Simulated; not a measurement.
# SnGeTe2: the cell at several levels of theory, part 2 of 2

The system is an ordered 4-atom cell of SnGeTe2 on the rocksalt lattice (P4/mmm), a generated structure that needn't be the ground state.

Plane waves. The steps go on from the part before.

## (3) Relaxation with r2SCAN

The cell of step 2 is the starting point.

The input, input.yaml:

```yaml
crystal:
  lattice:
    - [4.3967367179, 0.0, 0.0]
    - [0.0, 4.3967367179, 0.0]
    - [0.0, 0.0, 6.2330565822]
  atoms:
    - { symbol: Ge, position: [0.0, 0.0, 0.0] }
    - { symbol: Te, position: [0.0, 0.0, 0.5] }
    - { symbol: Sn, position: [0.5, 0.5, 0.5] }
    - { symbol: Te, position: [0.5, 0.5, 0.0] }
kpoints:
  mp_grid: { grid: [6, 6, 4] }
hamiltonian:
  xc: r2scan
scf:
  occupations: { method: fermi_dirac, width: 0.02 }
relax:
  f_tol: 0.005
  cell: {}
output:
  write_density: true
  write_potential: true
  elf: true
  volumetric_format: npy
```

The run is started by

```bash
$ dft run input.yaml --threads 2 --pin off --max-ram 2211MiB --backend cpu --events-out ev --progress --plain --runs-dir out
```

Standard output, cut to the lines that bear on the results:

```text
Warning: RAYON_NUM_THREADS=2 ignored (pool sized by the plan → 2); use --threads N
[...]
Pseudopotentials: kind: paw
Pseudopotential: Ge, paw, valence charge 14, recommended cutoff 500 eV (meta_gga), Ge.paw
Pseudopotential: Te, paw, valence charge 16, recommended cutoff 500 eV (meta_gga), Te.paw
Pseudopotential: Sn, paw, valence charge 14, recommended cutoff 500 eV (meta_gga), Sn.paw
Functional definition: r2SCAN
[...]
Crystal: 4 atoms, lattice volume = 120.493 Å³
Basis set: ecut = 500 eV, 3003 PW (Γ), exchange–correlation on 144×144×192 points (64 copies of the dense FFT grid, shifted against one another)
Bands: 36, of which v1, the nominal top of the filled ones, is band 30 counted from 1 (29 counted from 0)
Symmetry: 16 space group operations
Space group: P4/mmm (ITA 123), of the structure as read, at distance tolerance 4.9e-5 Å
k-points: 30 of 144
[...]
  atom   3  Sn     0.00000000     0.00000000     0.00000000
  atom   4  Te     0.00000000     0.00000000     0.00000000
[...]
--- Stress (GPa, compression-positive) ---
       -0.014516       0.000000       0.000000
        0.000000      -0.014516       0.000000
        0.000000       0.000000      -0.023050
  P = ⅓ Tr σ = -0.0174 GPa (-0.174 kbar)
--- Band table (eV; the first three rows and the last of 30) ---
[...]
--- Relaxed structure (3 steps of the walk, 3 accepted, 1 SCFs on fresh bases) ---
  F+E_penalty+E_count = -24331.58364901 eV   max|allowed force component| = 1.686e-29 eV/Å   (the final SCF, on the basis selected at the relaxed cell)
  cell:  # Å, volume = 118.2639 Å³
    - [4.371439714768559, 8.572094569195651e-34, 0.0]
    - [8.572094569195651e-34, 4.371439714768559, 0.0]
    - [0.0, 0.0, 6.188755633564335]
  atoms:
    - { symbol: Ge, position: [-2.0532947941961572e-36, 2.0532947941961572e-36, 0.0] }
    - { symbol: Te, position: [3.422157990326929e-36, 2.0532947941961572e-36, 0.5] }
    - { symbol: Sn, position: [0.5, 0.5, 0.5] }
    - { symbol: Te, position: [0.5, 0.5, 0.0] }
```

Run time: 45 s. Hardware: 2 threads of an Arm CPU, shared host; peak memory 0.75 GiB.

Ionic steps:

```
step  energy change (meV/atom)  largest force (eV/Å)  pressure (GPa)  volume (Å³/atom)
   1                       0.0                0.0000           -0.89            30.123
   2                      -1.3                0.0000            0.46            29.290
   3                      -1.7                0.0000           -0.02            29.566
   4                      -1.6                0.0000           -0.02            29.566
```

Step 4 solves the same cell on a plane-wave basis chosen anew, so the energy can jump there without a move.

The table lists every geometry solved, with passes on a fresh basis, whose energies don't compare exactly with the rows above.

|  | before | after | change |
| --- | --- | --- | --- |
| a (Å) | 4.397 | 4.371 | -0.58 % |
| c (Å) | 6.233 | 6.189 | -0.71 % |
| volume (Å³/atom) | 30.123 | 29.566 | -1.85 % |
| shortest distance (Å) | 3.109 | 3.091 | -0.58 % |
| space group | P4/mmm | P4/mmm | same |

Density in a lattice plane of the grid's cell (edges 4.37 and 6.19 Å, at 0.000 of the third edge), which holds Ge and Te.

Ten even steps from ' ' (0.02 e/Å³) to '@' (56.31 e/Å³):
```
--..                          ..
                                
                                
                                
                                
                                
                                
                                
::..                          ..
--::                          ::
::..                          ..
                                
                                
                                
                                
                                
                                
                                
--..                          ..
@@==                          ==
```
Columns run along the first of these edges and rows up along the second, over one cell in 16 and 20 even steps from the bottom left corner. Atoms in the plane (fractional): Ge at (1.00, 0.00), Te at (0.00, 0.50).

ELF in the same plane.

Ten even steps from ' ' (0.01) to '@' (0.65):
```
  ..==****==..      ..==****==..
==++****++--..      ..--++****++
********==..          ..==******
####**==::              ::==**##
%%##**==::..          ..::==**##
@@@@@@%%**--..      ..--**%%@@@@
%%%%%%@@@@**::      ::**@@@@%%%%
--==**%%@@%%==..  ..==%%@@%%**==
    --##@@@@++..  ..++@@@@##--  
::  ::**%%@@++::  ::++@@%%**::  
    --##@@@@++..  ..++@@@@##--  
--==**%%@@%%==..  ..==%%@@%%**==
%%%%%%@@@@**::      ::**@@@@%%%%
@@@@@@%%**--..      ..--**%%@@@@
%%##**==::..          ..::==**##
####**==::              ::==**##
********==..          ..==******
==++****++--..      ..--++****++
  ..==****==..      ..==****==..
==  --****==::..  ..::==****--  
```
Columns run along the first of these edges and rows up along the second, over one cell in 16 and 20 even steps from the bottom left corner. Atoms in the plane (fractional): Ge at (1.00, 0.00), Te at (0.00, 0.50).

Both are smooth fields of the valence electrons: close to the nuclei they are not physical.

The highest ELF values outside the cores: 0.67 on the Te–Ge line, 1.3 Å from Te; 0.66 on the Te–Sn line, 1.3 Å from Te; 0.65 beside Te, off the lines to its neighbours, 1.3 Å from Te.

## (4) The cells side by side

This closing draws on all 2 parts.

| level | a (Å) | c (Å) | volume (Å³/atom) | space group | SCF geometries |
| --- | --- | --- | --- | --- | --- |
| PBE | 4.397 | 6.233 | 30.123 | P4/mmm | 8 |
| r2SCAN | 4.371 | 6.189 | 29.566 | P4/mmm | 4 |

From the start to the first minimum the volume moved by +30.0 %. The volume runs from r2SCAN (least) to PBE (most), a spread of 1.9 %, or 0.6 % in length if all axes shared it alike.
